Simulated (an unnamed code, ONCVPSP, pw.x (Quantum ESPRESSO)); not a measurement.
Equation-of-state test of one ONCV potential (sulfur (S))

```
Element                 : sulfur
Generator               : ONCVPSP 4.0.1.1 (patched build)
Type                    : optimised norm-conserving Vanderbilt (ONCV)
Functional              : PBE
Relativity              : scalar-relativistic
Frozen core             : [Ne]
Valence charge          : 6
Reference configuration : 3s2 3p3.5 (charge +0.5)
Partial waves           : 3s: rc 1.55 bohr, ncon 3, nbas 7, qcut 5 1/bohr, 2 projectors, debl 2.3 Ha; 3p: rc 2.52 bohr, ncon 5, nbas 8, qcut 3.8 1/bohr, 1 projector; d scattering state at 0.1 Ha: rc 1.55 bohr, ncon 4, nbas 8, qcut 6.9 1/bohr, 2 projectors, debl 2.7 Ha
Local potential         : polynomial inside 1.40 bohr (lpopt 5, dvloc0 0 Ha)
Core correction         : Teter function fitted to the true core (icmod 2), fcfact 0.7
```

Crystal test: bcc S in pw.x 7.5, no spin, 15³ k-points, Fermi–Dirac smearing 0.01 Ry, cutoffs 75/300 Ry. The lattice is a test structure that the element need not adopt, and mesh and smearing are coarse.

pw.x input:

```
&control
  calculation='scf', prefix='x', pseudo_dir='./', outdir='./tmp', tstress=.true., disk_io='low'
/
&system
  ibrav=0, nat=1, ntyp=1, ecutwfc=75, ecutrho=300, nbnd=10,
  occupations='smearing', smearing='fd', degauss=0.01
/
&electrons
  conv_thr=1e-09, mixing_beta=0.4, electron_maxstep=70
/
ATOMIC_SPECIES
S 1.0 S.UPF
CELL_PARAMETERS angstrom
  -1.57671351 1.57671351 1.57671351
  1.57671351 -1.57671351 1.57671351
  1.57671351 1.57671351 -1.57671351
ATOMIC_POSITIONS crystal
S 0.0000 0.0000 0.0000
K_POINTS automatic
15 15 15 0 0 0
```

```bash
pw.x < S.scf.in > S.scf.out
```

**Question.** How does the run end?

**Answer.** It converges; the pressure is 0.65 GPa against 0.88 GPa from all-electron LAPW.  The log shows:

```
     lattice parameter (alat)  =       5.1607  a.u.
     unit-cell volume          =     105.8071 (a.u.)^3
     number of electrons       =         6.00
     number of Kohn-Sham states=           10
     kinetic-energy cutoff     =      75.0000  Ry
     charge density cutoff     =     300.0000  Ry
     scf convergence threshold =      1.0E-09
     Exchange-correlation= PBE
     number of k points=   120  Fermi-Dirac smearing, width (Ry)=  0.0100
     iteration #  1     ecut=    75.00 Ry     beta= 0.40
     total energy              =     -25.02204168 Ry
     estimated scf accuracy    <       0.02474218 Ry
     iteration #  2     ecut=    75.00 Ry     beta= 0.40
     total energy              =     -25.02038819 Ry
     estimated scf accuracy    <       0.00521139 Ry
     iteration #  3     ecut=    75.00 Ry     beta= 0.40
     total energy              =     -25.02108529 Ry
     estimated scf accuracy    <       0.00002159 Ry
     iteration #  4     ecut=    75.00 Ry     beta= 0.40
     total energy              =     -25.02109699 Ry
     estimated scf accuracy    <       0.00000242 Ry
     iteration #  5     ecut=    75.00 Ry     beta= 0.40
     total energy              =     -25.02109734 Ry
     estimated scf accuracy    <       0.00000002 Ry
     iteration #  6     ecut=    75.00 Ry     beta= 0.40
     total energy              =     -25.02109735 Ry
     estimated scf accuracy    <          1.1E-09 Ry
     iteration #  7     ecut=    75.00 Ry     beta= 0.40
     the Fermi energy is     9.2986 ev
!    total energy              =     -25.02109735 Ry
     estimated scf accuracy    <          9.5E-13 Ry
     smearing contrib. (-TS)   =      -0.00364155 Ry
     The total energy is F=E-TS. E is the sum of the following terms:
     one-electron contribution =       5.33110905 Ry
     hartree contribution      =       0.95261235 Ry
     xc contribution           =      -9.31595977 Ry
     ewald contribution        =     -21.98521742 Ry
     convergence has been achieved in   7 iterations
          total   stress  (Ry/bohr**3)                   (kbar)     P=        6.47
```

One of the runs behind this, made with ONCVPSP, took 3.1 s (wall time) on one thread of Arm Neoverse V1. Command: `oncvpsp.x < S.dat > S.out`. The host was shared, so the time is rough.
